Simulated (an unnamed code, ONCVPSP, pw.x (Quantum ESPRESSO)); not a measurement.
From atom to crystal: ONCV potential for boron (B)

B (Z = 5), optimised norm-conserving Vanderbilt (ONCV), made with ONCVPSP 4.0.1.1 (patched build) (PBE, scalar-relativistic). Core [He], reference 2s2 2p1. Waves: 2s: rc 1.55 bohr, ncon 4, nbas 7, qcut 5.4 1/bohr, 1 projector; 2p: rc 3.80 bohr, ncon 4, nbas 9, qcut 4.1 1/bohr, 2 projectors, debl 2.1 Ha; d scattering state at 0.45 Ha: rc 3.15 bohr, ncon 4, nbas 7, qcut 2.8 1/bohr, 1 projector. Local part: polynomial inside 1.20 bohr (lpopt 2, dvloc0 3 Ha). Core correction: Teter function, fcfact 5.75, rcfact 1.75.

Atomic tests: cutoffs needed: 11 Ha and 15 Ha (the cutoffs (Ha) at which the residual kinetic energy of the hardest occupied pseudo-wave falls to 1 and 0.1 mHa per electron); ghost test: no bound ghost flagged; no localised positive-energy state flagged; largest excitation error: +542 meV (all-electron minus pseudo) for 2s1 2p0, out of 4 test configurations.

Crystal test: bcc B in pw.x 7.5, no spin, 18³ k-points, Fermi–Dirac smearing 0.01 Ry, cutoffs 50/200 Ry. The reference is all-electron LAPW (unnamed code) with the same functional, mesh and smearing; V0 and B0 come from Birch–Murnaghan fits to the pressures at five volumes. Errors are pseudo minus all-electron; Δ is the rms difference of the E(V) curves that follow from these fits, minima aligned, over ±6 % about the mean V0. Mesh and smearing are coarse, so the numbers serve the comparison and aren't converged zero-temperature values; the lattice is a test structure that the element need not adopt.

```
V (Å³/atom)  P all-electron (GPa)  P pseudo (GPa)
      5.869                 11.78         -150.79
      6.024                  4.93         -141.28
      6.178                 -1.02         -132.49
      6.332                 -6.17         -124.38
      6.487                -10.61         -116.91
```

All-electron: a0 = 2.308 Å (V0 = 6.15 Å³/atom), B0 = 225.7 GPa.

Pseudopotential: converged, but broken (pressure over 100 GPa off). The pressure does not cross zero within the volumes sampled, so no fit is given. The largest radius (3.80 bohr) exceeds half the bond length (1.89 bohr), so the spheres overlap, which is one possible source of error among others. The pseudo pressure rises with volume over the whole range, a mechanical instability. A pressure error of this size marks a broken potential; the numbers have no physical meaning.

Problem. At the middle volume, how do free energy and pressure move when the wave cutoff is lowered (ecutrho kept at four times it)?

Solution.

```json
{"cutoff (Ry)": "22", "shift of F (meV/atom)": "+30.0", "shift of P (GPa)": "-2.93"}
{"cutoff (Ry)": "30", "shift of F (meV/atom)": "+3.1", "shift of P (GPa)": "-0.13"}
{"cutoff (Ry)": "40", "shift of F (meV/atom)": "+0.9", "shift of P (GPa)": "+0.01"}
```

The run at the middle volume (195 k-points, 6 iterations) took about 2.7 s on one core of a shared host (AMD EPYC 9R45 96-Core Processor, 96 threads, 376 GiB, load 28).
